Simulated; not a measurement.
# GePd (Pm-3m): equation of state

Aim: energy against volume of GePd in PBE, for its equilibrium volume and stiffness.

All numbers are computed with an electronic-structure code; they aren't measurements. Logs are shortened: lines on timing, memory, paths and dates and some standing lists are left out, and cuts for length are marked.

## Step 1: The crystal as given

It takes space group Pm-3m (No. 221, cubic). The conventional cell has a = 3.172 Å, b = 3.172 Å, c = 3.172 Å, α = 90.00°, β = 90.00°, γ = 90.00°. Around Ge (site symmetry m-3m) lie 8 Pd at 2.75 Å. Pd (site symmetry m-3m) is surrounded by 8 Ge at 2.75 Å.

The cell was built by a generator and needn't be a form met in nature.

## Step 2: Single point, PBE, 15.00 Å³/atom (volume scaled by 0.94)

Input file input.yaml:

```yaml
crystal:
  lattice:
    - [3.1069238734, 0.0, 0.0]
    - [0.0, 3.1069238734, 0.0]
    - [0.0, 0.0, 3.1069238734]
  atoms:
    - { symbol: Ge, position: [0.0, 0.0, 0.0] }
    - { symbol: Pd, position: [0.5, 0.5, 0.5] }
hamiltonian:
  xc: pbe
  pseudopotentials: { kind: paw }
kpoints:
  mp_grid: { grid: [8, 8, 8] }
scf:
  occupations: { method: fermi_dirac, width: 0.05 }
output:
  forces: true
  stress: true
  eigenvalues: true
  write_density: true
  write_potential: true
  elf: true
  volumetric_format: npy
```

Potentials or basis: built-in PAW.

Started as:

```console
$ dft run input.yaml --threads 2 --pin off --max-ram 5632MiB --backend cpu --events-out ev --progress --plain --runs-dir out
```

Output:

```text
Warning: RAYON_NUM_THREADS=2 ignored (pool sized by the plan → 2); use --threads N
Engine: dft, x86_64-unknown-linux-gnu
Pseudopotentials: kind: paw
Pseudopotential: Ge, paw, valence charge 14, recommended cutoff 420 eV (normal), Ge.paw
Pseudopotential: Pd, paw, valence charge 18, recommended cutoff 420 eV (normal), Pd.paw
Functional definition: PBE
  parameter kappa = 0.804
  parameter beta = 0.06672455060314922
  exchange = pbe_x(kappa = kappa, mu = beta*pi^2/3)
  correlation = pbe_c(beta = beta)
Crystal: 2 atoms, lattice volume = 29.991 Å³
Basis set: ecut = 420 eV, 587 PW (Γ), exchange–correlation on 48×48×48 points (8 copies of the dense FFT grid, shifted against one another)
Bands: 20, of which v1, the nominal top of the filled ones, is band 16 counted from 1 (15 counted from 0)
Symmetry: 48 space group operations
Space group: Pm-3m (ITA 221), of the structure as read, at distance tolerance 3.1e-5 Å
k-points: 35 of 512
Non-local potential: Ge, projectors of the file, l = 0: 2, l = 1: 2, l = 2: 3, l = 3: 1
Non-local potential: Pd, projectors of the file, l = 0: 2, l = 1: 2, l = 2: 2, l = 3: 1
PAW form: soft (Blöchl's): semilocal exchange-correlation on the pseudo side does not see the compensation charge
PAW one-centre angular grid: Ge, 590 points (default); XC on 64 Gauss nodes
PAW one-centre angular grid: Pd, 590 points (default); XC on 64 Gauss nodes
Initial density: superposition of atomic densities (neutral atoms: chi_scale 0, normalization atom), corrected by the library's trained network
Initial wavefunctions: pseudopotential atomic-orbital guess
Functional: x = pbe(κ = 0.804, μ = 0.2195149727645171), c = pbe(β = 0.06672455060314922)
SCF iter   1: F=—  HF=-11268.290107 eV  |F-HF|=—  |Δ(HF+E_count)|=         —  Δρ=2.45e-3  dr2=1.57e-3  ethr=1.77e-3  ⟨swp⟩=5.6  Hψ=3140  notcnv=0
preconditioner: auto → none  [insulator: Δε(μ)=0.164 eV  Ē_g=18.318 eV  σ=0.050 eV  W_gap=0.67  n_scr=6 (ndim 8)  ℏωp=33.2 eV  f_vac=0.000  D(μ)=0.84/eV (n_scr^D=6)  ε∞_Penn≈4.3]
SCF iter   2: F=—  HF=-11268.290440 eV  |F-HF|=—  |Δ(HF+E_count)|=   3.33e-4  Δρ=8.96e-4  dr2=1.22e-4  ethr=4.91e-6  ⟨swp⟩=1.9  Hψ=1166  notcnv=0
SCF iter   3: F=—  HF=-11268.290502 eV  |F-HF|=—  |Δ(HF+E_count)|=   6.13e-5  Δρ=2.72e-4  dr2=1.24e-5  ethr=3.81e-7  ⟨swp⟩=2.4  Hψ=1040  notcnv=0
SCF iter   4: F=—  HF=-11268.290474 eV  |F-HF|=—  |Δ(HF+E_count)|=   2.79e-5  Δρ=2.80e-5  dr2=6.99e-8  ethr=3.86e-8  ⟨swp⟩=2.1  Hψ=943  notcnv=0
iter 5 did not close the SCF: its close was put off for the readings that it lacked (scf_convergence_deferred on its scf_iter line)
SCF iter   5: F=-11268.290474 eV  HF=-11268.290474 eV  |F-HF|=1.35e-8  |Δ(HF+E_count)|=   1.30e-7  Δρ=4.63e-6  dr2=3.73e-9  ethr=2.18e-10  ⟨swp⟩=2.0  Hψ=1119  notcnv=0
SCF iter   6: F=-11268.290474 eV  HF=-11268.290474 eV  |F-HF|=3.17e-10  |Δ(HF+E_count)|=   5.23e-9  Δρ=1.39e-6  dr2=3.23e-10  ethr=1.16e-11  ⟨swp⟩=4.1  Hψ=3658  notcnv=0
SCF 1 converged in 6 iterations: F = -11268.290474 eV  dr2 = 3.23e-10
SCF converged after 6 iterations
Free energy (F): -11268.290474 eV
Harris-Foulkes:  -11268.290474 eV  (|F-HF|=3.17e-10)
Internal energy: -11268.283296 eV  (E = F + TS)
E sigma→0 (E₀):  -11268.286885 eV
Entropy (-TS):   -0.007178 eV (-3.589 meV/atom)
Fermi energy:    17.701768 eV
--- Per-component energies (eV) ---
  E_band       = -217.819492
  E_kinetic    = 628.180706
  E_local      = -3759.057272  (includes V_loc(G=0)·N_el)
  E_nonlocal   = 634.808565
  E_hartree    = 1598.591855
  E_xc         = -245.827735
  E_vxc        = -278.368769  (∫ρ·V_xc dr)
  E_paw        = -5769.361930  (= ΣΔE_a)
  E_vpaw       = -640.568333  (= ΣTr[D̂ρ^β])
  E_aug_tail   = 0.000607  (compensation charges beyond the density's cutoff)
  E_ewald      = -4355.618093
  E_smearing   = -0.007178  (= −TS)
  E_closure    = -0.000000  (closes the sum)
  Σ components = -11268.290474   (vs F -11268.290474, Δ=0.00e0)
--- Forces (eV/Å), atoms counted from 1 ---
  atom   1  Ge    -0.00000000    -0.00000000    -0.00000000
  atom   2  Pd     0.00000000    -0.00000000    -0.00000000
  max |Σ_I F_I| component: 2.16e-29 eV/Å
--- Stress (GPa, compression-positive) ---
        9.362293       0.000000       0.000000
        0.000000       9.362293      -0.000000
        0.000000       0.000000       9.362293
  P = ⅓ Tr σ = 9.3623 GPa (93.623 kbar)
--- Band table (eV; the first three rows and the last of 35) ---
  k-point 0: bands = ["-67.2617", "-32.9932", "-32.9932", "-32.9932", "-7.2333", "-7.2333", "-7.1690", "-7.1690", "-7.1690", "5.0310", "12.9613", "12.9613", "15.0793", "15.0793", "15.0793", "19.9452", "19.9452", "19.9452", "24.6595", "27.2248"]
  k-point 1: bands = ["-67.2612", "-33.0021", "-32.9925", "-32.9925", "-7.2324", "-7.2234", "-7.1715", "-7.1715", "-7.1685", "5.2780", "12.9577", "13.0107", "14.8237", "14.8237", "15.0900", "18.5480", "20.4579", "20.4579", "25.4124", "26.9875"]
  k-point 2: bands = ["-67.2600", "-33.0234", "-32.9908", "-32.9908", "-7.2304", "-7.1996", "-7.1776", "-7.1776", "-7.1672", "5.9962", "12.5674", "13.1339", "14.3218", "14.3218", "15.1160", "16.8399", "21.7265", "21.7265", "25.9316", "26.4194"]
  k-point 34: bands = ["-67.2517", "-33.0412", "-33.0412", "-33.0412", "-7.2087", "-7.2087", "-7.2087", "-7.1261", "-7.1261", "11.4565", "11.4565", "11.4565", "12.6554", "15.9531", "15.9531", "20.6416", "20.6416", "20.6416", "21.0624", "21.0624"]
```

rho_z.tsv:

```text
# z_ang	rho[e/angstrom^3]
# format = dft-planar-average/11
# lattice	3.106923873	0.000000000	0.000000000
# lattice	0.000000000	3.106923873	0.000000000
# lattice	0.000000000	0.000000000	3.106923873
# sites	2
# site	32	0.000000000	0.000000000	0.000000000
# site	46	1.553461937	1.553461937	1.553461937
0.000000	1.992470e0
0.129455	1.715328e0
0.258910	1.149800e0
0.388365	7.011735e-1
0.517821	4.828049e-1
0.647276	4.214825e-1
[... 16 lines left out ...]
2.848014	1.149800e0
2.977469	1.715328e0
```

It took 1.3 s on 2 threads of AMD EPYC 7R43 (Zen 3), shared host; peak memory 0.37 GiB.

Results:

```yaml
Free_energy: -11268.2905 eV
Pressure: 9.4 GPa
Band_gap_on_the_k_mesh: none (metal or under the smearing width)
```

## Step 3: Single point, PBE, 15.31 Å³/atom (volume scaled by 0.96)

Input file input.yaml:

```yaml
crystal:
  lattice:
    - [3.1288043399, 0.0, 0.0]
    - [0.0, 3.1288043399, 0.0]
    - [0.0, 0.0, 3.1288043399]
  atoms:
    - { symbol: Ge, position: [0.0, 0.0, 0.0] }
    - { symbol: Pd, position: [0.5, 0.5, 0.5] }
hamiltonian:
  xc: pbe
  pseudopotentials: { kind: paw }
kpoints:
  mp_grid: { grid: [8, 8, 8] }
scf:
  occupations: { method: fermi_dirac, width: 0.05 }
output:
  forces: true
  stress: true
  eigenvalues: true
```

Potentials or basis: built-in PAW.

Started as:

```console
$ dft run input.yaml --threads 2 --pin off --max-ram 5632MiB --backend cpu --events-out ev --progress --plain --runs-dir out
```

Wall time 0.96 s (2 threads of AMD EPYC 7R43 (Zen 3), shared host); peak memory 0.33 GiB.

It converged, with:

```
Free energy            : -11268.3209 eV
Pressure               : 6.0 GPa
Band gap on the k mesh : none (metal or under the smearing width)
```

## Step 4: Single point, PBE, 15.63 Å³/atom (volume scaled by 0.98)

input.yaml, as its differences from that of step 3:

```diff
@@ -2,5 +2,5 @@
   lattice:
-    - [3.1288043399, 0.0, 0.0]
-    - [0.0, 3.1288043399, 0.0]
-    - [0.0, 0.0, 3.1288043399]
+    - [3.1503829828, 0.0, 0.0]
+    - [0.0, 3.1503829828, 0.0]
+    - [0.0, 0.0, 3.1503829828]
   atoms:
```

Started as:

```console
$ dft run input.yaml --threads 2 --pin off --max-ram 5632MiB --backend cpu --events-out ev --progress --plain --runs-dir out
```

Run time: 1.1 s. Hardware: 2 threads of AMD EPYC 7R43 (Zen 3), shared host; peak memory 0.36 GiB.

The run converged. Its results:

```
Free energy            : -11268.3386 eV
Pressure               : 3.0 GPa
Band gap on the k mesh : none (metal or under the smearing width)
```

## Step 5: Single point, PBE, 15.95 Å³/atom

input.yaml, as its differences from that of step 4:

```diff
@@ -2,5 +2,5 @@
   lattice:
-    - [3.1503829828, 0.0, 0.0]
-    - [0.0, 3.1503829828, 0.0]
-    - [0.0, 0.0, 3.1503829828]
+    - [3.17167, 0.0, 0.0]
+    - [0.0, 3.17167, 0.0]
+    - [0.0, 0.0, 3.17167]
   atoms:
```

Started as:

```console
$ dft run input.yaml --threads 2 --pin off --max-ram 5632MiB --backend cpu --events-out ev --progress --plain --runs-dir out
```

It took 0.92 s on 2 threads of AMD EPYC 7R43 (Zen 3), shared host; peak memory 0.36 GiB.

It converged, with:

| Item | Value |
| --- | --- |
| Free energy | -11268.3451 eV |
| Pressure | 0.3 GPa |
| Band gap on the k mesh | none (metal or under the smearing width) |

## Step 6: Single point, PBE, 16.27 Å³/atom (volume scaled by 1.02)

input.yaml, as its differences from that of step 5:

```diff
@@ -2,5 +2,5 @@
   lattice:
-    - [3.17167, 0.0, 0.0]
-    - [0.0, 3.17167, 0.0]
-    - [0.0, 0.0, 3.17167]
+    - [3.1926750492, 0.0, 0.0]
+    - [0.0, 3.1926750492, 0.0]
+    - [0.0, 0.0, 3.1926750492]
   atoms:
```

Potentials or basis: built-in PAW.

Started as:

```console
$ dft run input.yaml --threads 2 --pin off --max-ram 5632MiB --backend cpu --events-out ev --progress --plain --runs-dir out
```

It took 1.2 s on 2 threads of AMD EPYC 7R43 (Zen 3), shared host; peak memory 0.35 GiB.

Results (log left out):

```
Free energy            : -11268.3416 eV
Pressure               : -2.1 GPa
Band gap on the k mesh : none (metal or under the smearing width)
```

## Step 7: Single point, PBE, 16.59 Å³/atom (volume scaled by 1.04)

input.yaml, as its differences from that of step 6:

```diff
@@ -2,5 +2,5 @@
   lattice:
-    - [3.1926750492, 0.0, 0.0]
-    - [0.0, 3.1926750492, 0.0]
-    - [0.0, 0.0, 3.1926750492]
+    - [3.2134072863, 0.0, 0.0]
+    - [0.0, 3.2134072863, 0.0]
+    - [0.0, 0.0, 3.2134072863]
   atoms:
```

Started as:

```console
$ dft run input.yaml --threads 2 --pin off --max-ram 5632MiB --backend cpu --events-out ev --progress --plain --runs-dir out
```

It took 0.96 s on 2 threads of AMD EPYC 7R43 (Zen 3), shared host; peak memory 0.36 GiB.

Results (log left out):

| Quantity | Value |
| --- | --- |
| Free energy | -11268.3291 eV |
| Pressure | -4.2 GPa |
| Band gap on the k mesh | none (metal or under the smearing width) |

## Step 8: Single point, PBE, 16.91 Å³/atom (volume scaled by 1.06)

input.yaml, as its differences from that of step 7:

```diff
@@ -2,5 +2,5 @@
   lattice:
-    - [3.2134072863, 0.0, 0.0]
-    - [0.0, 3.2134072863, 0.0]
-    - [0.0, 0.0, 3.2134072863]
+    - [3.2338754005, 0.0, 0.0]
+    - [0.0, 3.2338754005, 0.0]
+    - [0.0, 0.0, 3.2338754005]
   atoms:
@@ -19 +19,5 @@
   eigenvalues: true
+  write_density: true
+  write_potential: true
+  elf: true
+  volumetric_format: npy
```

Started as:

```console
$ dft run input.yaml --threads 2 --pin off --max-ram 5632MiB --backend cpu --events-out ev --progress --plain --runs-dir out
```

It took 1.2 s on 2 threads of AMD EPYC 7R43 (Zen 3), shared host; peak memory 0.36 GiB.

The run converged. Its results:

```yaml
Free_energy: -11268.3087 eV
Pressure: -6.0 GPa
Band_gap_on_the_k_mesh: none (metal or under the smearing width)
```

## Step 9: Equation of state, PBE

Potentials or basis: built-in PAW.

No new run: the results of the series are fitted here.

What came out:

- Equilibrium volume: 15.99 Å³/atom
- Bulk modulus: 124 GPa
- Pressure derivative of the bulk modulus: 4.9

Energy against volume, from the lowest point:
| volume (Å³/atom) | energy (meV/atom) |
| --- | --- |
| 14.996 | 27.31 |
| 15.315 | 12.10 |
| 15.634 | 3.24 |
| 15.953 | 0.00 |
| 16.272 | 1.77 |
| 16.591 | 8.00 |
| 16.910 | 18.18 |
